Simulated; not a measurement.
SiGeHF as a chair-type functionalised monolayer, relaxed with r2SCAN in a plane-wave code. In-plane lattice: a = 4.000 Å, b = 4.000 Å, γ = 120.0°; thickness between the outer nuclei 3.90 Å. Si is surrounded by 1 H at 1.50 Å and 3 Ge at 2.40 Å; Ge is surrounded by 1 F at 1.74 Å and 3 Si at 2.40 Å; H is surrounded by 1 Si at 1.50 Å; F is surrounded by 1 Ge at 1.74 Å.

The axes x, y and z are those of this cell:
```yaml
crystal:
  lattice:
    - [4.00012, 0.00000, 0.00000]
    - [-2.00006, 3.46420, 0.00000]
    - [0.00000, 0.00000, 31.30480]
  atoms:
    - { symbol: Si, position: [0.33333, 0.66667, 0.33036] }
    - { symbol: Ge, position: [0.66667, 0.33333, 0.30918] }
    - { symbol: H, position: [0.33333, 0.66667, 0.37814] }
    - { symbol: F, position: [0.66667, 0.33333, 0.25369] }
```
The sheet repeats along a and b alone.

Unstrained: PBE gives a direct gap of 1.342 eV at Γ. The r2SCAN gap is direct at Γ: 1.611 eV. HSE06 gives a direct gap of 2.132 eV at Γ. Meshes: PBE 12×12×1, r2SCAN 12×12×1, HSE06 6×6×1. Strains are changes of length per length, and xy shears are angles. After each strain the atoms were relaxed again with r2SCAN within the symmetry that the strain leaves, so tilts or polar shifts that break it weren't tested; points keep the names that they have in the unstrained zone. The calculation is spin-unpolarised, and the structure need not be a phase that has been made.

Q: Estimate what xy shear, engineering strain (angle) +0.5 % does to the gap.

A: PBE: the gap goes from 1.342 to 1.324 eV (-0.018 eV). r2SCAN: the gap goes from 1.611 to 1.591 eV (-0.020 eV). HSE06: the gap goes from 2.132 to 2.112 eV (-0.020 eV). The r2SCAN energy rises by 0.1 meV an atom.

Q: Estimate what uniaxial +0.5 % along x, other directions held does to the gap.

A: PBE: the gap goes from 1.342 to 1.296 eV (-0.046 eV). r2SCAN: the gap goes from 1.611 to 1.563 eV (-0.048 eV). HSE06: the gap goes from 2.132 to 2.081 eV (-0.051 eV). The r2SCAN energy rises by 0.2 meV an atom.

Q: Estimate what in-plane biaxial +4.0 % does to the gap.

A: PBE: the gap goes from 1.342 to 0.850 eV (-0.492 eV). r2SCAN: the gap goes from 1.611 to 1.103 eV (-0.508 eV). HSE06: the gap goes from 2.132 to 1.568 eV (-0.564 eV). The r2SCAN energy rises by 21.0 meV an atom.

Q: Apply in-plane biaxial +5.0 %. How far does the gap move, against the unstrained cell?

A: PBE: the gap goes from 1.342 to 0.722 eV (-0.620 eV). r2SCAN: the gap goes from 1.611 to 0.966 eV (-0.645 eV). HSE06: the gap goes from 2.132 to 1.416 eV (-0.716 eV). The r2SCAN energy rises by 32.0 meV an atom.

The runs are scalar-relativistic, without spin-orbit coupling.

The meshes of the hybrids are coarse, so their gaps aren't converged to the digits shown.

For some runs the program warns that the potential is rough where the density is thin, which bears on empty states near the vacuum.

Wall-clock times with 4 atoms in the input: PBE single point (5 runs), 5.1 to 17 s each; r2SCAN single point (5 runs), 13 to 43 s each; HSE06 single point (5 runs), 2.5 to 5.4 min each. They ran on 4 threads of Arm Neoverse V2. Launch command: `dft run input.yaml --threads 4 --pin off --max-ram 5529MiB --backend cpu --events-out ev --progress --plain --runs-dir out`. Each time covers all that its run computed. The hosts were shared with other jobs. The program was a development build.
